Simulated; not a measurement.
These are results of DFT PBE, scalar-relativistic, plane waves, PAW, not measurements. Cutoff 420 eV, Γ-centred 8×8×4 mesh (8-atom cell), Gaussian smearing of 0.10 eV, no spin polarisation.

Formation energies are uncorrected and count from the elements' standard states at the same level.

Question: Propose a candidate for a tetragonal metal that holds Hg and 2 more elements, with a formation energy near −0.24 eV/atom and a density near 6.94 g/cm³, in a cell of 8 atoms.

Answer: CdHg3Te4, space group P-4m2 (No. 115). Cd has 4 Te at 2.87 Å; Hg on a site of symmetry 2mm is surrounded by 4 Te at 2.88 Å; Hg on a site of symmetry -4m2 has 4 Te at 2.88 Å; Te on its first site is surrounded by 2 Cd at 2.87 Å and 2 Hg at 2.88 Å; 1 more site not described.

```yaml
crystal:
  lattice:
    - [4.69973, 0.00000, 0.00000]
    - [0.00000, 4.69973, 0.00000]
    - [0.00000, 0.00000, 13.26786]
  atoms:
    - { symbol: Cd, position: [0.50000, 0.50000, 0.00000] }
    - { symbol: Hg, position: [0.00000, 0.00000, 0.75051] }
    - { symbol: Hg, position: [0.00000, 0.00000, 0.24949] }
    - { symbol: Hg, position: [0.50000, 0.50000, 0.50000] }
    - { symbol: Te, position: [0.50000, 0.00000, 0.87617] }
    - { symbol: Te, position: [0.00000, 0.50000, 0.12383] }
    - { symbol: Te, position: [0.50000, 0.00000, 0.37469] }
    - { symbol: Te, position: [0.00000, 0.50000, 0.62531] }
```

The volume per atom is 36.63 Å³, the density is 6.94 g/cm³ and the formation energy is −0.24 eV/atom. The gap on the 8×8×4 mesh of the 8-atom cell is 0 eV (the bands meet within 0.015 eV).

It was reached by relaxing an invented guess, and it needn't be the stable form of this composition. The answer needn't be unique; the calculation gave this one.

Spin–orbit coupling, which can matter for Hg and Te, is left out. The reference form of Te is held partly by dispersion forces, which this level lacks. A structure relaxed within its symmetry needn't be a true minimum.

Wall time of the runs with 8 atoms in the input, where recorded: PBE single point, 7.9 s; PBE cell relaxation (2 runs), 53 s to 3.4 min each. They ran on one thread of Intel Xeon 6975P-C (Granite Rapids). Launch command: `dft run input.yaml --threads 1 --pin off --max-ram 2560MiB --backend cpu --events-out ev --progress --plain --runs-dir out`. This isn't a like-for-like benchmark. The hosts were shared with other jobs. The program was a development build.
